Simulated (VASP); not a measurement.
# K2Te in VASP: relaxing the cell with several functionals

Where does K2Te (antifluorite) come to rest with PBEsol and LDA?

Code: VASP 6.6.1. PAW datasets, plane waves, zero pressure. Calculated at 0 K for a non-magnetic cell.

**1. The system as given**

The cell comes from an earlier relaxation with PBE in another program.

Space group Fm-3m (No. 225), cubic; a = 8.230 Å in the conventional setting, 46.45 Å³ an atom. Near Te stand 8 K at 3.56 Å; near K stand 4 Te at 3.56 Å.

As a file:

Space group Fm-3m (No. 225). a = 8.230 Å, b = 8.230 Å, c = 8.230 Å, α = 90.00°, β = 90.00°, γ = 90.00°
```json
{"atom": "Te", "site": "4a", "symmetry": "m-3m", "x": "0.0000", "y": "0.0000", "z": "0.0000"}
{"atom": "K", "site": "8c", "symmetry": "-43m", "x": "0.2500", "y": "0.7500", "z": "0.7500"}
```

**2. PBEsol: cell and atoms**

INCAR

```
ENCUT = 600.000000
SIGMA = 0.020000
EDIFF = 1.00e-07
EDIFFG = -5.00e-03
GGA = PS
PREC = Accurate
IBRION = 2
ISIF = 3
ISMEAR = -1
NBANDS = 19
NELM = 120
NSW = 40
LASPH = .TRUE.
LCHARG = .FALSE.
LWAVE = .FALSE.
LREAL = .FALSE.
```

KPOINTS

```
KPOINTS created by Atomic Simulation Environment
0
Gamma
6 6 6
0 0 0
```

POSCAR

```
Te K
 1.0000000000000000
    -0.0000000000000000    4.1148430435101861    4.1148430435101861
     4.1148430435101861   -0.0000000000000000    4.1148430435101861
     4.1148430435101861    4.1148430435101861   -0.0000000000000000
 Te  K
   1   2
Cartesian
  0.0000000000000000 -0.0000000000000000 -0.0000000000000000
  2.0574215217550931  2.0574215217550931  2.0574215217550931
  6.1722645652652792  6.1722645652652792  6.1722645652652792
```

The run uses the recommended PBE PAW datasets (24 valence electrons a neutral cell).

The run is started by

```bash
> mpirun -np 1 vasp_std
```

The first run moved the cell so far that it was started again from its end, on a fresh basis. The second run's POSCAR:

```
Te K
 1.0000000000000000
    -0.0000000000000000    4.0507121803633579    4.0507121803633579
     4.0507121803633579    0.0000000000000000    4.0507121803633579
     4.0507121803633579    4.0507121803633579    0.0000000000000000
 Te  K
   1   2
Cartesian
  4.0507121803633579  4.0507121803633579  0.0000000000000018
  2.0253560901816789  2.0253560901816789  2.0253560901816789
  6.0760682705450364  6.0760682705450364  6.0760682705450364
```

The files below are the second run's.

Standard output, without the iteration lines:

```text
POSCAR found type information on POSCAR TeK
 POSCAR found :  2 types and       3 ions
 -----------------------------------------------------------------------------
|                                                                             |
|                                                                             |
|     You enforced a specific xc type in the INCAR file but a different       |
|     I HOPE YOU KNOW WHAT YOU ARE DOING!                                     |
|                                                                             |
 -----------------------------------------------------------------------------

 LDA part: xc-table for (Slater+PW92), standard interpolation
 POSCAR, INCAR and KPOINTS ok, starting setup
 FFT: planning ... GRIDC
 FFT: planning ... GRID_SOFT
 FFT: planning ... GRID
 WAVECAR not read
 WARNING: random wavefunctions but no delay for mixing, default for NELMDL
 entering main loop
 curvature:   0.00 expect dE= 0.000E+00 dE for cont linesearch  0.000E+00
 search vector abs. value=  0.544E-07
 reached required accuracy - stopping structural energy minimisation
```

OSZICAR:

```text
N       E                     dE             d eps       ncg     rms          rms(c)
DAV:   1     0.160385920576E+03    0.16039E+03   -0.10925E+04   608   0.116E+03
DAV:   2     0.336263300387E+01   -0.15702E+03   -0.15271E+03   653   0.304E+02
DAV:   3    -0.897526265205E+01   -0.12338E+02   -0.12298E+02  1082   0.675E+01
DAV:   4    -0.941182787345E+01   -0.43657E+00   -0.43627E+00   898   0.113E+01
DAV:   5    -0.943304943091E+01   -0.21222E-01   -0.21221E-01   929   0.162E+00    0.460E+00
DAV:   6    -0.886706086201E+01    0.56599E+00   -0.11112E+00   672   0.309E+00    0.372E+00
DAV:   7    -0.877223401948E+01    0.94827E-01   -0.69726E-01   733   0.231E+00    0.203E+00
DAV:   8    -0.878743054781E+01   -0.15197E-01   -0.10182E-01   760   0.138E+00    0.397E-01
DAV:   9    -0.878617158609E+01    0.12590E-02   -0.21992E-02   881   0.449E-01    0.140E-01
DAV:  10    -0.878807103949E+01   -0.18995E-02   -0.52939E-03   680   0.258E-01    0.578E-02
DAV:  11    -0.878837957473E+01   -0.30854E-03   -0.10151E-03   832   0.119E-01    0.275E-02
DAV:  12    -0.878842373675E+01   -0.44162E-04   -0.72892E-05   805   0.308E-02    0.189E-02
DAV:  13    -0.878845680756E+01   -0.33071E-04   -0.15278E-04   802   0.410E-02    0.124E-02
DAV:  14    -0.878845827117E+01   -0.14636E-05   -0.60748E-06   821   0.949E-03    0.123E-02
DAV:  15    -0.878845916310E+01   -0.89193E-06   -0.13281E-06   740   0.628E-03    0.499E-03
DAV:  16    -0.878845916563E+01   -0.25320E-08   -0.10286E-06   580   0.370E-03    0.121E-03
DAV:  17    -0.878845920724E+01   -0.41615E-07   -0.10406E-07   601   0.166E-03
   1 F= -.87884592E+01 E0= -.87884592E+01  d E =-.878846E+01
```

Parts of OUTCAR:

```text
k-points           NKPTS =     16   k-points in BZ     NKDIM =     16   number of bands    NBANDS=     19

   NELECT =      24.0000    total number of electrons

   dimension x,y,z NGX =    48 NGY =   48 NGZ =   48
   dimension x,y,z NGXF=    96 NGYF=   96 NGZF=   96

  energy-cutoff  :      600.00
  volume of cell :      132.93
      direct lattice vectors                 reciprocal lattice vectors
     0.000000000  4.050712180  4.050712180    -0.123435084  0.123435084  0.123435084
     4.050712180  0.000000000  4.050712180     0.123435084 -0.123435084  0.123435084
     4.050712180  4.050712180  0.000000000     0.123435084  0.123435084 -0.123435084

 k-points in reciprocal lattice and weights: KPOINTS created by Atomic Simulation Env
   0.00000000  0.00000000  0.00000000       0.005
   0.16666667  0.00000000  0.00000000       0.037
   0.33333333  0.00000000  0.00000000       0.037
   0.50000000  0.00000000  0.00000000       0.019
   0.16666667  0.16666667  0.00000000       0.028
   0.33333333  0.16666667  0.00000000       0.111
   0.50000000  0.16666667  0.00000000       0.111
  -0.33333333  0.16666667  0.00000000       0.111
[... 8 more k-points ...]

 E-fermi :   0.3693

 k-point     1 :       0.0000    0.0000    0.0000
  band No.  band energies     occupation
      1     -29.5124      2.00000
      2     -29.4830      2.00000
      3     -13.1328      2.00000
      4     -13.1328      2.00000
      5     -13.1328      2.00000
      6     -13.0161      2.00000
      7     -13.0161      2.00000
      8     -13.0161      2.00000
      9      -8.7609      2.00000
     10      -0.2632      2.00000
     11      -0.2632      2.00000
     12      -0.2632      2.00000
     13       1.9538      0.00000
     14       4.7587      0.00000
     15       4.7587      0.00000
     16       6.3415      0.00000
     17       6.3415      0.00000
     18       6.3415      0.00000
     19       6.8653      0.00000

 k-point     2 :       0.1667    0.0000    0.0000
  band No.  band energies     occupation
      1     -29.5104      2.00000
      2     -29.4849      2.00000
      3     -13.1294      2.00000
      4     -13.1258      2.00000
      5     -13.1258      2.00000
      6     -13.0329      2.00000
      7     -13.0247      2.00000
      8     -13.0247      2.00000
      9      -8.7247      2.00000
     10      -0.5148      2.00000
     11      -0.2473      2.00000
     12      -0.2473      2.00000
     13       2.4948      0.00000
     14       4.7412      0.00000
     15       4.7412      0.00000
     16       5.9685      0.00000
     17       6.2447      0.00000
     18       6.3034      0.00000
     19       6.3034      0.00000

 k-point     3 :       0.3333    0.0000    0.0000
  band No.  band energies     occupation
      1     -29.5048      2.00000
      2     -29.4901      2.00000
      3     -13.1219      2.00000
      4     -13.1061      2.00000
      5     -13.1061      2.00000
      6     -13.0667      2.00000
      7     -13.0475      2.00000
      8     -13.0475      2.00000
      9      -8.6532      2.00000
     10      -0.8328      2.00000
     11      -0.2162      2.00000
     12      -0.2162      2.00000
     13       3.3776      0.00000
     14       4.7570      0.00000
     15       4.7570      0.00000
     16       5.0038      0.00000
     17       6.2468      0.00000
     18       6.3121      0.00000
     19       6.3121      0.00000

[... the tables of k-points 4 to 16 left out ...]

  Total       -0.0010606     -0.0010606     -0.0010606      0.0000000      0.0000000      0.0000000
  in kB       -0.0127826     -0.0127826     -0.0127826      0.0000000      0.0000000      0.0000000
  external PRESSURE =      -0.0127826 kB  Pullay stress =       0.0000000 kB

 POSITION                                       TOTAL-FORCE (eV/Angst)
 -----------------------------------------------------------------------------------
      0.00000      0.00000      0.00000         0.000000      0.000000      0.000000
      2.02536      2.02536      2.02536        -0.000000      0.000000      0.000000
      6.07607      6.07607      6.07607        -0.000000     -0.000000     -0.000000
 -----------------------------------------------------------------------------------
    total drift:                               -0.000000     -0.000000      0.000000

  FREE ENERGIE OF THE ION-ELECTRON SYSTEM (eV)
  ---------------------------------------------------
  free  energy   TOTEN  =        -8.7884592072 eV

  energy  without entropy=       -8.7884592072  energy(sigma->0) =       -8.78845921
```

CONTCAR

```
Te K
   1.00000000000000
     0.0000000000000000    4.0507121803633579    4.0507121803633579
     4.0507121803633579    0.0000000000000000    4.0507121803633579
     4.0507121803633579    4.0507121803633579    0.0000000000000000
  Te              K
     1     2
Direct
     0.0000000000000000    0.0000000000000000    0.0000000000000000
     0.2500000000000000    0.2500000000000000    0.2500000000000000
     0.7500000000000000    0.7500000000000000    0.7500000000000000

  0.00000000E+00  0.00000000E+00  0.00000000E+00
  0.00000000E+00  0.00000000E+00  0.00000000E+00
  0.00000000E+00  0.00000000E+00  0.00000000E+00
```

Run time: 76 s. Hardware: 1 MPI rank of Intel Xeon Platinum 8488C, shared host; peak memory 0.32 GiB.

|  | before | after | change |
| --- | --- | --- | --- |
| a (Å) | 8.230 | 8.101 | -1.56 % |
| volume (Å³/atom) | 46.448 | 44.310 | -4.60 % |
| shortest distance (Å) | 3.564 | 3.508 | -1.56 % |
| space group | Fm-3m | Fm-3m | same |

**3. Relaxing with LDA**

Changes to INCAR since step 2:

```diff
@@ -4,3 +4,3 @@
 EDIFFG = -5.00e-03
-GGA = PS
+GGA = CA
 PREC = Accurate
```

KPOINTS is that of step 2.

POSCAR is that of step 2.

The run uses the recommended LDA PAW datasets (24 valence electrons a neutral cell).

The run is started by

```bash
> mpirun -np 1 vasp_std
```

The first run moved the cell so far that it was started again from its end, on a fresh basis. The second run's POSCAR:

```
Te K
 1.0000000000000000
    -0.0000000000000000    3.9684068311830840    3.9684068311830840
     3.9684068311830840   -0.0000000000000000    3.9684068311830840
     3.9684068311830840    3.9684068311830840    0.0000000000000000
 Te  K
   1   2
Cartesian
  0.0000000000000000  0.0000000000000000  0.0000000000000000
  1.9842034155915420  1.9842034155915420  1.9842034155915420
  5.9526102467746256  5.9526102467746256  5.9526102467746256
```

The files below are the second run's.

Printed to the terminal (iteration lines stand in OSZICAR):

```text
POSCAR found type information on POSCAR TeK
 POSCAR found :  2 types and       3 ions
 LDA part: xc-table for (Slater(with rela. corr.)+CA(PZ))
 , standard interpolation
 POSCAR, INCAR and KPOINTS ok, starting setup
 FFT: planning ... GRIDC
 FFT: planning ... GRID_SOFT
 FFT: planning ... GRID
 WAVECAR not read
 WARNING: random wavefunctions but no delay for mixing, default for NELMDL
 entering main loop
 curvature:   0.00 expect dE= 0.000E+00 dE for cont linesearch  0.000E+00
 search vector abs. value=  0.133E-08
 reached required accuracy - stopping structural energy minimisation
```

OSZICAR:

```text
N       E                     dE             d eps       ncg     rms          rms(c)
DAV:   1     0.171439484412E+03    0.17144E+03   -0.11026E+04   608   0.118E+03
DAV:   2     0.424674566333E+01   -0.16719E+03   -0.16230E+03   641   0.336E+02
DAV:   3    -0.937860341279E+01   -0.13625E+02   -0.13576E+02  1052   0.724E+01
DAV:   4    -0.988820039807E+01   -0.50960E+00   -0.50916E+00   925   0.122E+01
DAV:   5    -0.991401852261E+01   -0.25818E-01   -0.25816E-01   901   0.191E+00    0.545E+00
DAV:   6    -0.935503036226E+01    0.55899E+00   -0.11196E+00   686   0.318E+00    0.426E+00
DAV:   7    -0.925358687119E+01    0.10144E+00   -0.68751E-01   732   0.228E+00    0.218E+00
DAV:   8    -0.925853964406E+01   -0.49528E-02   -0.11810E-01   717   0.152E+00    0.467E-01
DAV:   9    -0.925571380616E+01    0.28258E-02   -0.18850E-02   749   0.477E-01    0.144E-01
DAV:  10    -0.925642178073E+01   -0.70797E-03   -0.19253E-03   812   0.172E-01    0.701E-02
DAV:  11    -0.925651561579E+01   -0.93835E-04   -0.64743E-04   735   0.874E-02    0.367E-02
DAV:  12    -0.925652025682E+01   -0.46410E-05   -0.41043E-05   973   0.239E-02    0.237E-02
DAV:  13    -0.925652674478E+01   -0.64880E-05   -0.53593E-06   714   0.862E-03    0.295E-03
DAV:  14    -0.925652678642E+01   -0.41643E-07   -0.98004E-08   740   0.193E-03
   1 F= -.92565268E+01 E0= -.92565268E+01  d E =-.925653E+01
```

OUTCAR, selected sections:

```text
k-points           NKPTS =     16   k-points in BZ     NKDIM =     16   number of bands    NBANDS=     19

   NELECT =      24.0000    total number of electrons

   dimension x,y,z NGX =    48 NGY =   48 NGZ =   48
   dimension x,y,z NGXF=    96 NGYF=   96 NGZF=   96

  energy-cutoff  :      600.00
  volume of cell :      124.99
      direct lattice vectors                 reciprocal lattice vectors
     0.000000000  3.968406831  3.968406831    -0.125995146  0.125995146  0.125995146
     3.968406831  0.000000000  3.968406831     0.125995146 -0.125995146  0.125995146
     3.968406831  3.968406831  0.000000000     0.125995146  0.125995146 -0.125995146

 k-points in reciprocal lattice and weights: KPOINTS created by Atomic Simulation Env
   0.00000000  0.00000000  0.00000000       0.005
   0.16666667  0.00000000  0.00000000       0.037
   0.33333333  0.00000000  0.00000000       0.037
   0.50000000  0.00000000  0.00000000       0.019
   0.16666667  0.16666667  0.00000000       0.028
   0.33333333  0.16666667  0.00000000       0.111
   0.50000000  0.16666667  0.00000000       0.111
  -0.33333333  0.16666667  0.00000000       0.111
[... 8 more k-points ...]

 E-fermi :   0.4630

 k-point     1 :       0.0000    0.0000    0.0000
  band No.  band energies     occupation
      1     -29.1050      2.00000
      2     -29.0645      2.00000
      3     -12.9174      2.00000
      4     -12.9174      2.00000
      5     -12.9174      2.00000
      6     -12.7718      2.00000
      7     -12.7718      2.00000
      8     -12.7718      2.00000
      9      -8.7476      2.00000
     10      -0.2029      2.00000
     11      -0.2029      2.00000
     12      -0.2029      2.00000
     13       2.0451      0.00000
     14       4.7492      0.00000
     15       4.7492      0.00000
     16       6.5932      0.00000
     17       6.5932      0.00000
     18       6.5932      0.00000
     19       7.0110      0.00000

 k-point     2 :       0.1667    0.0000    0.0000
  band No.  band energies     occupation
      1     -29.1021      2.00000
      2     -29.0671      2.00000
      3     -12.9139      2.00000
      4     -12.9088      2.00000
      5     -12.9088      2.00000
      6     -12.7948      2.00000
      7     -12.7826      2.00000
      8     -12.7826      2.00000
      9      -8.7008      2.00000
     10      -0.4724      2.00000
     11      -0.1799      2.00000
     12      -0.1799      2.00000
     13       2.6273      0.00000
     14       4.7444      0.00000
     15       4.7444      0.00000
     16       6.1952      0.00000
     17       6.3528      0.00000
     18       6.5206      0.00000
     19       6.5206      0.00000

 k-point     3 :       0.3333    0.0000    0.0000
  band No.  band energies     occupation
      1     -29.0945      2.00000
      2     -29.0742      2.00000
      3     -12.9077      2.00000
      4     -12.8846      2.00000
      5     -12.8846      2.00000
      6     -12.8388      2.00000
      7     -12.8113      2.00000
      8     -12.8113      2.00000
      9      -8.6090      2.00000
     10      -0.8014      2.00000
     11      -0.1346      2.00000
     12      -0.1346      2.00000
     13       3.5422      0.00000
     14       4.7934      0.00000
     15       4.7934      0.00000
     16       5.1388      0.00000
     17       6.3962      0.00000
     18       6.4584      0.00000
     19       6.4584      0.00000

[... the tables of k-points 4 to 16 left out ...]

  Total        0.0001596      0.0001596      0.0001596     -0.0000000      0.0000000      0.0000000
  in kB        0.0020462      0.0020462      0.0020462     -0.0000000      0.0000000      0.0000000
  external PRESSURE =       0.0020462 kB  Pullay stress =       0.0000000 kB

 POSITION                                       TOTAL-FORCE (eV/Angst)
 -----------------------------------------------------------------------------------
      0.00000      0.00000      0.00000         0.000000      0.000000      0.000000
      1.98420      1.98420      1.98420         0.000000      0.000000      0.000000
      5.95261      5.95261      5.95261        -0.000000     -0.000000     -0.000000
 -----------------------------------------------------------------------------------
    total drift:                               -0.000000     -0.000000      0.000000

  FREE ENERGIE OF THE ION-ELECTRON SYSTEM (eV)
  ---------------------------------------------------
  free  energy   TOTEN  =        -9.2565267864 eV

  energy  without entropy=       -9.2565267864  energy(sigma->0) =       -9.25652679
```

CONTCAR

```
Te K
   1.00000000000000
     0.0000000000000000    3.9684068311830840    3.9684068311830840
     3.9684068311830840    0.0000000000000000    3.9684068311830840
     3.9684068311830840    3.9684068311830840    0.0000000000000000
  Te              K
     1     2
Direct
     0.0000000000000000    0.0000000000000000    0.0000000000000000
     0.2500000000000000    0.2500000000000000    0.2500000000000000
     0.7500000000000000    0.7500000000000000    0.7500000000000000

  0.00000000E+00  0.00000000E+00  0.00000000E+00
  0.00000000E+00  0.00000000E+00  0.00000000E+00
  0.00000000E+00  0.00000000E+00  0.00000000E+00
```

Run time: 55 s. Hardware: 1 MPI rank of Intel Xeon Platinum 8488C, shared host; peak memory 0.26 GiB.

|  | before | after | change |
| --- | --- | --- | --- |
| a (Å) | 8.230 | 7.937 | -3.56 % |
| volume (Å³/atom) | 46.448 | 41.664 | -10.30 % |
| shortest distance (Å) | 3.564 | 3.437 | -3.56 % |
| space group | Fm-3m | Fm-3m | same |

**4. Results**

| level | a (Å) | volume (Å³/atom) | space group |
| --- | --- | --- | --- |
| PBEsol | 8.101 | 44.310 | Fm-3m |
| LDA | 7.937 | 41.664 | Fm-3m |

**Reading.** The PBEsol run changed the volume by -4.6 % from its own start of 46.45 Å³/atom. The volume spreads over 6.4 %, from LDA to PBEsol.
